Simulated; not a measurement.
Relaxing SrAl2Te3

Level of theory: DFT PBE, scalar-relativistic, plane waves, PAW. Cutoff 420 eV, Γ-centred k mesh, Gaussian smearing, no spin polarisation in the final step.

A relaxed cell is given with its space group left out.

```
Sr Al Te
1.0
     4.30043    0.00000    0.00000
    -2.15021    3.72428    0.00000
     0.00000    0.00000   21.85658
Sr Al Te
2 4 6
Direct
  0.00000 0.00000 0.25000
  0.00000 0.00000 0.75000
  0.33333 0.66667 0.92733
  0.66667 0.33333 0.42733
  0.66667 0.33333 0.07267
  0.33333 0.66667 0.57267
  0.00000 0.00000 0.50000
  0.00000 0.00000 0.00000
  0.33333 0.66667 0.35198
  0.66667 0.33333 0.85198
  0.66667 0.33333 0.64802
  0.33333 0.66667 0.14802
```

Energies over the elements count from the elements' standard structures at the same level, with no empirical corrections.

(1) What space group does it have?

(2) How far does it lie from the elements in energy?

(3) Is it a metal?

## Answers

(1) P6_3/mmc (No. 194). Conventional cell: a = 4.300 Å, c = 21.857 Å. Sr has 6 Te at 3.34 Å; around Al lie 6 Te at 2.95–2.98 Å; Te on Wyckoff site a (2 atoms of the primitive cell) has 6 Al at 2.95 Å; Te on Wyckoff site f (4 atoms of the primitive cell) has 3 Al at 2.98 Å and 3 Sr at 3.34 Å.

(2) -0.59 eV/atom.

(3) Yes, bands cross the Fermi level on the 12×12×2 mesh.

The final run used a 12×12×2 mesh on its 12-atom cell and 0.10 eV smearing. For metals, differences of a few meV/atom aren't resolved. Spin–orbit coupling is left out. The cell came from a trial start, so SrAl2Te3 may not exist in this structure.

Cost: 3 runs of about 4.1 core-minutes in all, on Oxide Virtual Turin-like Processor (Zen 5) (shared hosts).